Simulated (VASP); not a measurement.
Wanted: the native input for a VASP 6.6.1 run.

```
Task                   : relaxation of cell and atoms
Functional             : PBE
Potentials or basis    : VASP PAW PBE potentials, release 64 (Ba_sv, Pb_d)
Cutoff                 : 600 eV
k mesh                 : 7 × 7 × 7
Occupations            : fermi-dirac, width 0.05 eV
Spin                   : no spin polarisation
Further INCAR settings : ALGO = Normal; EDIFF = 1e-06; IBRION = 2; EDIFFG = -0.02; NSW = 40; ISIF = 3
```

The structure of BaPb lies in POSCAR:

```
BaPb
1.0
    0.0000000000      3.6184900000      3.6184900000
    3.6184900000      0.0000000000      3.6184900000
    3.6184900000      3.6184900000      0.0000000000
Ba Pb
1 1
Direct
    0.0000000000      0.0000000000      0.0000000000
    0.5000000000      0.5000000000      0.5000000000
```

The cell was built by a generator and needn't be a form met in nature.

One way to write it, as run:

INCAR

```
PREC = Accurate
ENCUT = 600
EDIFF = 1E-6
ISMEAR = -1
SIGMA = 0.05
LREAL = F
LASPH = T
NELM = 100
ALGO = Normal
ISIF = 3
LWAVE = F
LCHARG = F
GGA = PE
IBRION = 2
NSW = 40
EDIFFG = -0.02
```

KPOINTS

```
Automatic mesh
0
Gamma
  7 7 7
```

Potentials or basis: VASP PAW PBE potentials, release 64 (Ba_sv, Pb_d).

Launch:

```console
$ cat potpaw_PBE.64/Ba_sv/POTCAR potpaw_PBE.64/Pb_d/POTCAR > POTCAR
$ mpirun -np 1 vasp_std > vasp.out
```

Results of the run:

| Item | Value |
| --- | --- |
| Relaxed volume | 47.61 Å³/atom |
| Relaxed cell | a = 5.126 Å, b = 5.126 Å, c = 5.126 Å, α = 60.00°, β = 60.00°, γ = 60.00° |
| Space group after relaxing (to 0.05 Å) | Fm-3m (No. 225) |
| Energy gained by relaxing | 0.1 meV/atom |
| Ionic steps | 2 |
| Pressure after relaxing | 0.0 GPa |
| Band gap on the k mesh | none (metal or under the smearing width) |

It took 2.1 min on 1 thread of AMD EPYC 7571, on a shared host, peak memory 0.24 GiB.
